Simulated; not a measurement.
## Calculated field gradients at the nuclei for WO₃

The cell is a refined structure from the COD, its atoms then relaxed with PBE in this cell.

Space group P6/mmm (No. 191); a = 7.2980, c = 3.8990 Å, γ = 120.00°.

```
site  Wyckoff  site symmetry       x       y       z
   W       3f            mmm  0.5000  0.0000  0.0000
  O4       3g            mmm  0.5000  0.0000  0.5000
  O7       6l            mm2  0.2116  0.4231  0.0000
```

One atom of each set is listed.

All values are calculated (DFT, LDA, plane waves and PAW, scalar-relativistic, 420 eV cutoff, Γ-centred 5×5×8 k-points, Fermi–Dirac smearing 0.02 eV), not measured.

V_zz is the principal component of the electric field gradient with the largest magnitude, η = (V_xx − V_yy)/V_zz and C_Q = eQV_zz/h.

O-17: I = 5/2, Q = -25.58 mb. Quadrupole moments are those of Pyykkö's year-2017 table.

(1) Which values are expected at the nuclei?

Answers

(1) 

```tsv
site	atoms	first shell	V_zz (10²¹ V/m²)	η	C_Q (MHz)
W	3	6 O at 1.89–1.95 Å	19.17	0.50	–
O4	3	2 W at 1.95 Å, angle 180°	4.03	0.03	-2.50
O7	6	2 W at 1.89 Å, angle 150°	1.66	0.10	-1.03
```

At O4 V_zz points along the line of its two bonds (within 1°). At O7 V_zz runs parallel to the line that joins its two neighbours (within 1°).

W has no stable isotope with a ground-state quadrupole moment in the table, so no C_Q is given.

At this cell the LDA pressure is -6 GPa (principal stresses up to 17 GPa in size), so with LDA the cell would shrink if it were relaxed. The largest force is 0.4 eV/Å, so the atoms aren't at the calculated equilibrium and relaxing them would move these values. Without spin–orbit coupling the gradients at and beside W can be off by some per cent, at some sites by more.

The run behind this (12 atoms in its input) took 5.1 s (wall time) on 4 threads of Arm Neoverse V2, with a peak memory of 0.7 GiB. Launch command: `dft run input.yaml --threads 4 --pin off --max-ram 8192MiB --backend cpu --events-out ev --progress --plain --runs-dir out`. The host was shared, and the program was a development build.
